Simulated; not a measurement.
The guess for Pd3PtSe4 was proposed by analogy with related compounds (Cmmm, No. 65). Its size is a guess.

```cif
data_structure
_symmetry_space_group_name_H-M 'Cmmm'
_symmetry_Int_Tables_number 65
_cell_length_a 7.2200
_cell_length_b 7.2200
_cell_length_c 6.3500
_cell_angle_alpha 90.000
_cell_angle_beta 90.000
_cell_angle_gamma 90.000
_cell_volume 331.02
loop_
_atom_site_label
_atom_site_type_symbol
_atom_site_symmetry_multiplicity
_atom_site_Wyckoff_symbol
_atom_site_fract_x
_atom_site_fract_y
_atom_site_fract_z
_atom_site_occupancy
Pd1 Pd 4 f 0.25000 0.25000 0.50000 1
Pd2 Pd 2 b 0.00000 0.50000 0.00000 1
Pt1 Pt 2 a 0.00000 0.00000 0.00000 1
Se1 Se 8 n 0.00000 0.25000 0.25000 1
```

Level of theory: DFT PBE, scalar-relativistic, plane waves, PAW. Cutoff 420 eV, Gaussian smearing, Γ-centred meshes. Cell and atoms relax first on a coarse mesh, the cell is then made exact in the group found at 0.06 to 0.08 Å, and last on a converged mesh; the steps can't lower the symmetry of their start. No spin polarisation.

A guess keeps its type if space group and coordination stay and the shape of the cell changes little (axis ratios within about 15 %, angles within 6°); the volume may change.

Problem. Does this structure survive the relaxation?

Solution. It keeps its type. The symmetry stays Cmmm (No. 65). The volume per atom grows by 8.5 %, from 20.7 to 22.5 Å³. The shortest distance goes from 2.40 Å (Pd–Se and Pt–Se) to 2.46 Å (Pt–Se). Counting neighbours within 15 % of an atom's shortest distance, the start has Pd 4, Pt 4, Se 4 and the end Pd 4, Pt 4, Se 4.

Formation energies are uncorrected and refer to the elements' standard structures at the same level.

Problem. At what energy does it end?

Solution. −0.31 eV/atom.

The last run used a 6×6×6 mesh for its 8-atom cell and Gaussian smearing of 0.10 eV. Spin–orbit coupling, which can matter for Pt, is left out. The reference form of Se is held partly by dispersion forces, which this level lacks. A later test with randomly moved atoms came back to the same energy, though modes that don't fit the test's cell weren't probed. Another cell of the same search, in P4_2/m, lies 18 meV/atom lower, so this cell isn't the stable form at this level.

Wall times, where recorded: PBE single point (2 runs, 8 atoms), 27 to 28 s each; PBE cell relaxation (3 runs, 8 to 16 atoms), 14 s to 4.1 min each. They ran on one thread of AMD EPYC 9R45 (Zen 5). Launch command: `dft run input.yaml --threads 1 --pin off --max-ram 2560MiB --backend cpu --events-out ev --progress --plain --runs-dir out`. This isn't a like-for-like benchmark. The hosts were shared, so the times are rough. The program was a development build.
